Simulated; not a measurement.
Method: DFT PBE, scalar-relativistic, plane waves, PAW. Settings: cutoff 420 eV, Γ-centred meshes spaced at most about 0.3 Å⁻¹, and about 0.25 Å⁻¹ or finer for metals (2π included), Gaussian smearing. No spin polarisation.

All energies are static (0 K, no zero-point motion).

Task: Order these relaxed structures of Y2PdO4 by energy, lowest first, with the energy over the lowest of them.
A. Space group I4/mmm (No. 139), tetragonal, a = 5.468 Å, c = 6.191 Å. Y is surrounded by 8 O at 2.48 Å, 2 Y at 3.10 Å and 4 Pd at 3.14 Å; around Pd lie 4 O at 1.97 Å and 8 Y at 3.14 Å; around O lie 1 Pd at 1.97 Å and 4 Y at 2.48 Å.
B. Space group I4/mmm (No. 139), tetragonal, a = 3.967 Å, c = 11.750 Å. Y is surrounded by 4 O at 2.27 Å, 4 O at 2.70 Å and 4 Pd at 3.35 Å; around Pd lie 4 O at 1.98 Å and 8 Y at 3.35 Å; O on a site of symmetry -4m2 has 4 Y at 2.27 Å; O on a site of symmetry mmm is surrounded by 2 Pd at 1.98 Å and 4 Y at 2.70 Å.
C. Space group C2/m (No. 12), monoclinic, a = 9.312 Å, b = 5.581 Å, c = 3.659 Å, β = 93.2°. Y has 6 O at 2.29–2.32 Å, 1 Pd at 3.11 Å, 2 O at 3.18 Å and 2 Pd at 3.41 Å; around Pd lie 4 O at 2.04 Å, 2 Y at 3.11 Å and 4 Y at 3.41 Å; O has 1 Pd at 2.04 Å and 3 Y at 2.29–2.32 Å.

Result: C (0 meV/atom), B (55 meV/atom), A (191 meV/atom). Counting O atoms around Pd and Y (those within 1.25 times the shortest such distance or 1.15 times the sum of covalent radii; a plus sign parts nearer from farther groups): C has Y 6, Pd 4; B has Y 4+4, Pd 4; A has Y 8, Pd 4. All come from invented guesses.

Cells relaxed within their symmetry can be saddle points. Some candidate types were left out of the draw beforehand, so a known form may be missing.
